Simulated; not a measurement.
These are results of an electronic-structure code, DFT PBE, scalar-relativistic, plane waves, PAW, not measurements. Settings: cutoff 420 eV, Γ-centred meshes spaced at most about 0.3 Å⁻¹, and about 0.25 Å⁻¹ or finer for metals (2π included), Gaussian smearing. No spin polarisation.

Temperature and zero-point effects are left out.

Task: Order these relaxed structures of Li₃YIr₃Pd by energy, lowest first, with the energy over the lowest of them.
A.

```xyz
8
Lattice="2.8248 1.6309 4.3955 -2.8248 1.6309 4.3955 0.0000 -3.2618 4.3955" Properties=species:S:1:pos:R:3 pbc="T T T"
Li    0.0000   -1.6309    2.1977
Li    1.4124    0.8155    2.1977
Li   -1.4124    0.8155    2.1977
Y     0.0000    0.0000    6.5932
Pd    0.0000    0.0000    0.0000
Ir    0.0000    1.6309    4.3955
Ir   -1.4124   -0.8155    4.3955
Ir    1.4124   -0.8155    4.3955
```

B.

```xyz
8
Lattice="3.9545 0.0000 0.0000 0.0000 3.9545 0.0000 0.0000 0.0000 8.7101" Properties=species:S:1:pos:R:3 pbc="T T T"
Li    1.9772    0.0000    7.4075
Li    0.0000    1.9772    7.4075
Li    0.0000    0.0000    2.0693
Y     1.9772    1.9772    1.5746
Pd    0.0000    0.0000    5.6446
Ir    1.9772    0.0000    3.7075
Ir    0.0000    1.9772    3.7075
Ir    1.9772    1.9772    5.5079
```

C.

```xyz
8
Lattice="4.2573 0.0000 0.0000 0.0000 4.2573 0.0000 0.0000 0.0000 6.9151" Properties=species:S:1:pos:R:3 pbc="T T T"
Li    2.1287    0.0000    4.3832
Li    0.0000    2.1287    4.3832
Li    2.1287    2.1287    5.7489
Y     0.0000    0.0000    2.4032
Pd    2.1287    2.1287    2.3317
Ir    2.1287    0.0000    0.3298
Ir    0.0000    2.1287    0.3298
Ir    0.0000    0.0000    5.8306
```

Result: A (0 meV/atom), C (115 meV/atom), B (155 meV/atom). Forms: A R-3m; C P4mm; B P4mm. Counting all near atoms (those within 1.25 times the shortest distance at each site; a plus sign parts nearer from farther groups; a slash parts the counts of unlike sites): A has Li 12, Y 12, Pd 12, Ir 12; C has Li 8+4/4+9, Y 12+2, Pd 12+2, Ir 8+4/13; B has Li 4+4/8, Y 8+4, Pd 12, Ir 12. All come from invented guesses.

Spin–orbit coupling, which can matter for Ir, is left out. Cells relaxed within their symmetry can be saddle points. Some structure types and database cells were kept out of the candidates from the start, so a known form may be missing.
